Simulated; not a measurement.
**GaNi: stable or not**

The cell was reached from a generator's guess, though it ends in a space group that the Crystallography Open Database lists for this formula.

Level of theory: DFT PBE, scalar-relativistic, plane waves, PAW. Cutoff 420 eV, Γ-centred 18×18×18 mesh (2-atom cell), Gaussian smearing of 0.10 eV, no spin polarisation.

Space group Pm-3m (No. 221). a = 2.918 Å, b = 2.918 Å, c = 2.918 Å, α = 90.00°, β = 90.00°, γ = 90.00°
```tsv
atom	site	symmetry	x	y	z
Ga	1b	m-3m	0.5000	0.5000	0.5000
Ni	1a	m-3m	0.0000	0.0000	0.0000
```

Energies over the elements count from the elements' standard structures at the same level, with no fitted energy shifts.

Question: These tests were run: energy against the elements; random kick, then relaxation without symmetry; phonons at Γ. What do they show?

Answer:

| test | result |
| --- | --- |
| energy against the elements | −0.35 eV/atom |
| random kick, then relaxation without symmetry | returns |
| phonons at Γ | lowest optical mode 196 cm⁻¹ |

It fails none of these tests. Whether a mixture of other phases lies lower isn't tested here. Phonons away from Γ weren't computed.

Trial moments died out on the coarse mesh, so the last step has no spin; another magnetic start might hold. The kick test ran on a coarse mesh. The run for the phonons used a 20×20×20 k mesh and Fermi–Dirac smearing of 0.15 eV.

Wall-clock times, where recorded: PBE single point (2 atoms), 3.7 s; PBE cell relaxation (2 runs, 2 atoms), 15 to 35 s each; PBE phonon run, 74 s. They ran on one thread of Intel Xeon Platinum 8375C (Ice Lake). The times give a sense of scale, and aren't a controlled comparison. The hosts were shared with other jobs. The program was a development build.
